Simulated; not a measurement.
**Phonons of ThPb3 (AuCu3-type structure)**

Method: r²SCAN, scalar-relativistic; no spin polarisation; PAW, 500 eV, Gaussian smearing of 0.15 eV; PAW files: the program's generated set soft_2.

```
Th Pb
1.0
     4.89422    0.00000    0.00000
     0.00000    4.89422    0.00000
     0.00000    0.00000    4.89422
Th Pb
1 3
Direct
  0.00000 0.00000 0.00000
  0.00000 0.50000 0.50000
  0.50000 0.50000 0.00000
  0.50000 0.00000 0.50000
```

The start was a prototype's sites filled with these elements; the Crystallography Open Database holds the compound in this structure.

Force constants come from finite displacements in a 2×2×2 supercell (the unit cell's 8×8×8 k-mesh, folded to it); the long-range dipole term is not included. Points in reciprocal vectors of this cell: Γ = (0.000, 0.000, 0.000), X = (0.000, 0.500, 0.000), M = (0.500, 0.500, 0.000), R = (0.500, 0.500, 0.500).

Problem. Is the structure dynamically stable along this path, and where does the spectrum end?

Solution. Marginal: the lowest branch dips to 4i cm⁻¹ between M and Γ, which may be noise of the interpolation or a soft shear mode; this supercell can't settle it, and such modes are left out of the sums below. The highest frequency is 104 cm⁻¹, at R. Points that don't fit the supercell are interpolated.

Frequencies at the named points (cm⁻¹, imaginary ones negative):
```
point                                ω (cm⁻¹)
    Γ     0 0 0 67 67 67 74 74 74 103 103 103
    X     38 38 42 49 49 69 71 81 82 82 88 88
    M     29 29 38 38 54 69 70 70 81 85 96 96
    R  36 36 36 46 46 57 57 57 82 104 104 104
```

Problem. What does the harmonic approximation give for the vibrational free energy, entropy and heat capacity?

Solution. Zero-point energy 11.9 meV/atom.
```
T (K)  F_vib (meV/atom)  S (J/K per mole of atoms)  C_V (J/K per mole of atoms)
  100              -3.6                       30.4                         23.0
  200             -44.6                       46.9                         24.4
  300             -98.7                       56.9                         24.7
  400            -161.5                       64.0                         24.8
  500            -230.8                       69.5                         24.8
  600            -305.3                       74.1                         24.9
  700            -384.1                       77.9                         24.9
  800            -466.6                       81.2                         24.9
  900            -552.3                       84.1                         24.9
 1000            -640.9                       86.8                         24.9
```

The highest mode, 104 cm⁻¹, is worth 150 K. At 300 K the heat capacity has reached 99 % of the classical limit 3R = 24.9 J/K per mole of atoms, since all modes lie under k_BT.

The crystal is a metal or nearly so; low and unstable modes depend on mesh and smearing.

It ran for 13 min on 4 threads of Arm Neoverse V2, on a shared host, peak memory 7.2 GiB.

No spin–orbit coupling, a notable omission for heavy elements.
